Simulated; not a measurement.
## LaScO₃: rattling a relaxed structure

The cell was found from a proposed guess, not taken from experiment.

Level of theory: DFT PBE, scalar-relativistic, plane waves, PAW. Settings: cutoff 420 eV, Γ-centred mesh 6×6×2 on the computed 10-atom cell, Gaussian smearing of 0.02 eV; no spin polarisation.

The cell below (10 atoms, space group P6_3/mmc (No. 194)) is relaxed within its symmetry.

```
La Sc O
1.0
     3.77059    0.00000    0.00000
    -1.88530    3.26543    0.00000
     0.00000    0.00000   12.39602
La Sc O
2 2 6
Direct
  0.00000 0.00000 0.50000
  0.00000 0.00000 0.00000
  0.33333 0.66667 0.25000
  0.66667 0.33333 0.75000
  0.33333 0.66667 0.41427
  0.33333 0.66667 0.08573
  0.00000 0.00000 0.25000
  0.66667 0.33333 0.91427
  0.66667 0.33333 0.58573
  0.00000 0.00000 0.75000
```

For the test it was strained at random (σ = 1.5 % a component), the atoms were moved at random (σ = 0.15 Å), and all was relaxed again on a coarse 6×6×1 mesh (in the run’s order of axes) with 0.10 eV smearing, with no symmetry imposed.

**Question.** Does it come back?

**Answer.** It returns, within 1 meV/atom of the unmoved cell on that mesh and with the same symmetry when read at 0.1 Å (C2/c at 0.01 Å, so small strains and shifts remain). So it is stable against the distortions that fit this cell and that this random move excites. Modes that don't fit the cell aren't tested.

Wall time of the runs with 10 atoms in the input, where recorded: PBE single point, 2.5 s; PBE cell relaxation (2 runs), 20 to 65 s each. They ran on one thread of Intel Xeon 6975P-C (Granite Rapids). Each time covers all that its run computed. The hosts were shared, so the times are rough. The program was a development build.
